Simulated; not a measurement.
All numbers below come from DFT PBE, scalar-relativistic, plane waves, PAW. All cells share a 420 eV cutoff and Γ-centred k meshes spaced about 0.3 Å⁻¹ or finer (0.25 for metals, 2π included). No spin polarisation.

These are static total energies at zero pressure.

Compare these two cells of B3C, each relaxed at this level.

1.

```xyz
4
Lattice="2.6667 0.0000 0.0000 0.0000 2.6667 0.0000 0.0000 0.0000 4.2520" Properties=species:S:1:pos:R:3 pbc="T T T"
B     1.3334    1.3334    2.1260
B     1.3334    0.0000    3.4355
B     0.0000    1.3334    0.8165
C     0.0000    0.0000    0.0000
```

2.

```xyz
8
Lattice="2.0366 1.1758 4.6797 -2.0366 1.1758 4.6797 0.0000 -2.3517 4.6797" Properties=species:S:1:pos:R:3 pbc="T T T"
B    -1.1502   -0.6640    8.6125
B     0.0000    1.3281    8.6125
B     1.1502   -0.6640    8.6125
B    -1.1502    0.6640    5.4267
B     0.0000   -1.3281    5.4267
B     1.1502    0.6640    5.4267
C     0.0000    0.0000    6.2617
C     0.0000    0.0000    7.7775
```

Question: Which would you expect to be lower, and how large is the difference?

Answer: Cell 2 is lower, by 213 meV/atom. Cell 1 has B and C ordered on diamond sites, space group P-4m2 (No. 115), 7.6 Å³/atom and no gap on its mesh; cell 2 has space group R-3m (No. 166), 8.4 Å³/atom and no gap. Counting B atoms around C (those within 1.25 times the shortest such distance or 1.15 times the sum of covalent radii), cell 1 has C 4 and cell 2 has C 3. Cell 1 holds B–B nets (shortest 1.87 Å); cell 2 holds B–B units of three or more atoms (shortest 1.77 Å) and C–C pairs (shortest 1.52 Å). The lower one is the more open, so pressure narrows the difference. Even the lower one lies +0.30 eV/atom against the reference forms of the elements (uncorrected), so neither is stable at this level. In cell 1, B on a site of symmetry -4m2 has 4 B at 1.87 Å; B on a site of symmetry 2mm has 2 C at 1.56 Å and 2 B at 1.87 Å; C has 4 B at 1.56 Å. In cell 2, around B lie 1 C at 1.57 Å and 4 B at 1.77–1.81 Å; C is surrounded by 1 C at 1.52 Å and 3 B at 1.57 Å. Both come from trial cells of a structure search.

In P-4m2 an odd number of electrons in the primitive cell allows no gap without spin; a larger cell or a magnetic state could open one. Trial moments fell under 0.15 μB along the way in P-4m2 and R-3m; another start might hold them. With atoms moved at random, cell 2 ended within 5 meV/atom of its own energy, in a cell of lower symmetry. Other cells relaxed within their symmetry can be saddle points.

Wall-clock times, where recorded: PBE single point (4 runs, 4 to 8 atoms), 9.7 to 27 s each on one thread; PBE cell relaxation (2 runs, 4 to 8 atoms), 72 s to 3.8 min each on one thread; PBE phonon run, 23 min on 3 threads. They ran on Intel Xeon at 2.5 GHz (Skylake/Cascade Lake). Launch command of the longest: `dft run input.yaml --threads 3 --pin off --max-ram 7680MiB --backend cpu --events-out ev --progress --plain --runs-dir out`. The times give a sense of scale, and aren't a controlled comparison. The hosts were shared, and the program was a development build.
